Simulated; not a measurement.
RhTe in the zincblende structure

The computed numbers are results of r²SCAN, scalar-relativistic (no spin polarisation) in a plane-wave PAW code at 500 eV, Γ-centred 10×10×10 mesh, 0.05 eV Gaussian smearing. The datasets are the program's generated set soft_2.

```yaml
crystal:
  lattice:
    - [0.00000, 2.93541, 2.93541]
    - [2.93541, 0.00000, 2.93541]
    - [2.93541, 2.93541, 0.00000]
  atoms:
    - { symbol: Rh, position: [0.00000, 0.00000, 0.00000] }
    - { symbol: Te, position: [0.25000, 0.25000, 0.25000] }
```

This is a trial structure; measured cells of the compound in the Crystallography Open Database are in space group P63/mmc.

The cell has space group F-43m (read at 0.01 Å). In it the stress is 0.00, 0.00, 0.00, 0.00, 0.00, 0.00 GPa and the largest force component 0.000 eV/Å. Each change below starts from this cell, without further relaxation. Stress is in GPa, positive in compression, in the order xx, yy, zz, yz, xz, xy; energies are counted from the cell above and are free energies with the smearing's entropy, which match forces and stress in a metal.

One atom was moved along a Cartesian axis, and these forces appeared. Which atom, and about how far?
| atom | Fx (eV/Å) | Fy | Fz |
| --- | --- | --- | --- |
| Rh1 | -1.275 | 0.000 | 0.000 |
| Te2 | 1.275 | 0.000 | 0.000 |

Atom 1 (Rh) is moved by 0.12 Å along x; the energy changes by 76.0 meV per cell. Moving the other atom the opposite way is the same thing.

What stress follows from an engineering strain of -2 % in xy, atoms carried along?

0.02, 0.02, 0.11, 0.00, 0.00, 0.91 GPa; the energy changes by 2.6 meV per cell.
| atom | Fx (eV/Å) | Fy | Fz |
| --- | --- | --- | --- |
| Rh1 | 0.000 | 0.000 | -0.238 |
| Te2 | 0.000 | 0.000 | 0.238 |
The change of the stress over the strain gives a clamped-atom stiffness of about 45 GPa for this component.
In a harmonic crystal the energy would rise by V(½Cε² − σ₀ε), with σ₀ the stress of the unstrained cell, = 2.9 meV, close to the run's value; the rest is anharmonic or numerical.

All atoms and the cell are disturbed at random:
```xyz
2
Lattice="-0.0386 2.8940 2.8631 2.8891 -0.0791 2.9036 2.8641 2.9095 -0.0540" Properties=species:S:1:pos:R:3 pbc="T T T"
Rh   -0.0050   -0.0011    0.1985
Te    1.4337    1.4322    1.2296
```
Give the energy change, the stress and the forces.

1028.4 meV per cell; stress 15.32, 15.62, 5.67, 1.59, 1.58, 22.24 GPa.
| atom | Fx (eV/Å) | Fy | Fz |
| --- | --- | --- | --- |
| Rh1 | -0.612 | -0.477 | -4.714 |
| Te2 | 0.612 | 0.477 | 4.714 |

No spin–orbit coupling, a notable omission for heavy elements. The cell is a metal with an odd number of electrons, and spin polarisation wasn't tried.

Cost: 4 timed runs behind this (r2SCAN single point; inputs of 2 atoms) took 18 to 53 s of wall time each, on 2 threads of Arm Neoverse V2. Launch command: `dft run input.yaml --threads 2 --pin off --max-ram 2662MiB --backend cpu --events-out ev --progress --plain --runs-dir out`. The hosts were shared with other jobs. The program was a development build.
